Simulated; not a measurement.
Formation energy of KLuO₂ in the NaFeO2-type structure

Level of theory: DFT, PBEsol, scalar-relativistic, no spin polarisation; plane waves to 420 eV with PAW datasets, 10×10×10 k-mesh, Gaussian smearing of 0.05 eV; PAW files: the program's generated set soft_2.

The cell came from substitution into a structure type; whether the compound takes it is for experiment to say.

It takes space group R-3m (No. 166, trigonal). The conventional cell has a = 3.358 Å, b = 3.358 Å, c = 18.410 Å, α = 90.00°, β = 90.00°, γ = 120.00°. K (site symmetry -3m) has 6 O at 2.74 Å as nearest neighbours. Around Lu (site symmetry -3m) lie 6 O at 2.25 Å. O (site symmetry 3m) has 3 Lu at 2.25 Å as nearest neighbours. (Neighbours are counted to 15 % beyond the shortest distance.)

The elements were computed in their standard states (gases as isolated molecules) with the same datasets, cutoff and functional. Absolute energies hang on the potentials; compare differences alone.

Energy of the relaxed cell (4 atoms, smearing extrapolated to zero): -17255.343 eV. Elements, in eV/atom: K -1516.026, Lu -14611.485, O -558.283.

Question: What is the formation energy?

Answer: [-17255.343 − (1 × -1516.026 + 1 × -14611.485 + 2 × -558.283)] / 4 = -2.82 eV/atom, or -272 kJ per mole of atoms.

The value is for 0 K, without zero-point energy and without any correction for the binding of gas molecules. Uncorrected semilocal values for oxides, chalcogenides and halides often miss by tenths of an eV an atom. A negative value shows stability against the elements alone, not against other compounds or structures.

Formal charges K⁺, Lu³⁺, O²⁻ balance and leave closed shells on every ion, so a band insulator is expected, and the gap is 3.66 eV.

Kohn–Sham gaps of semilocal functionals lie under measured ones, often by a third or more. No spin–orbit coupling, a notable omission for heavy elements.

The PBEsol single point behind this (4 atoms in its input) needed 27 s of wall time on 4 threads (processor not recorded). The command was `dft run input.yaml --threads 4 --pin off --max-ram 4096MiB --backend cpu --events-out ev --progress --plain --runs-dir out`. The program was a development build.
